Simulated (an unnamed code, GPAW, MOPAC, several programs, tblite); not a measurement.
**PtTe2 (1T monolayer) from semi-empirical methods to plane-wave DFT**

PtTe2 as a 1T monolayer, relaxed with r2SCAN in the unnamed code, was computed with several methods. In-plane lattice: a = 3.983 Å, b = 3.983 Å, γ = 120.0°; thickness between the outer nuclei 2.79 Å. Around Pt lie 6 Te at 2.69 Å; around Te lie 3 Pt at 2.69 Å. All values are calculated for a non-magnetic cell, which may be hypothetical.

```
CELL_PARAMETERS angstrom
3.98340 0.00000 0.00000
-1.99170 3.44972 0.00000
0.00000 0.00000 30.52659
ATOMIC_POSITIONS crystal
Pt 0.00000 0.00000 0.29482
Te 0.33333 0.66667 0.34060
Te 0.66667 0.33333 0.24905
```
Periodic in the plane only; c spans the vacuum.

Gaps and times are for a single point on this cell. Times are rough, from shared hosts (Arm Neoverse V1), and each method has its own mesh and cell size. PM6 (MOPAC): levels, charges or heat of formation failed a check of plausibility, so no values are given. PM6 (MOPAC), PM7 (MOPAC), GFN1-xTB (tblite), GFN2-xTB (tblite) treat a cluster of cells at its zone centre, which samples few k points: where these miss a band edge, the gap comes out too large for that reason alone. Gaps from k meshes are read at a limited set of points (mesh, symmetry points, PBE's band edges), so each method's own least gap may be somewhat smaller. xTB and the PM methods were fitted mostly to molecules, and can miss a solid's gap by electronvolts. Minimal bases can be far off for gaps. GLLB-SC's gap includes the derivative discontinuity. d marks a direct gap, i an indirect one (no mark: not told apart), a dash a value that wasn't computed or didn't pass its checks.

```
                              method              kind  gap (eV)  atoms computed  processor time
                   GFN1-xTB (tblite)     tight binding      1.10              27               –
                   GFN2-xTB (tblite)     tight binding      0.58              27               –
                         PM7 (MOPAC)    semi-empirical      6.46              27               –
light PBE (260 eV and a coarse mesh)  light plane-wave    0.69 i               3           4.9 s
              PBE/single zeta (GPAW)       small basis    1.04 i               3               –
                                 PBE         semilocal    0.71 i               3            20 s
                              r2SCAN         semilocal    0.86 i               3            51 s
                         PM6 (MOPAC)    semi-empirical         –              27               –
                      GLLB-SC (GPAW)   model potential      0.90               3               –
```

Against r2SCAN (0.86 eV) and with closed or daggered gaps left aside, the nearest gap at the points sampled is that of GLLB-SC (GPAW) (+0.04 eV) and the farthest that of PM7 (MOPAC) (+5.60 eV). r2SCAN is only a yardstick of convenience: semilocal gaps usually lie below measured ones, which GLLB-SC and hybrids aim to mend.

No spin-orbit coupling is included; it can move band edges with weight on the heavy atoms by tenths of an eV.
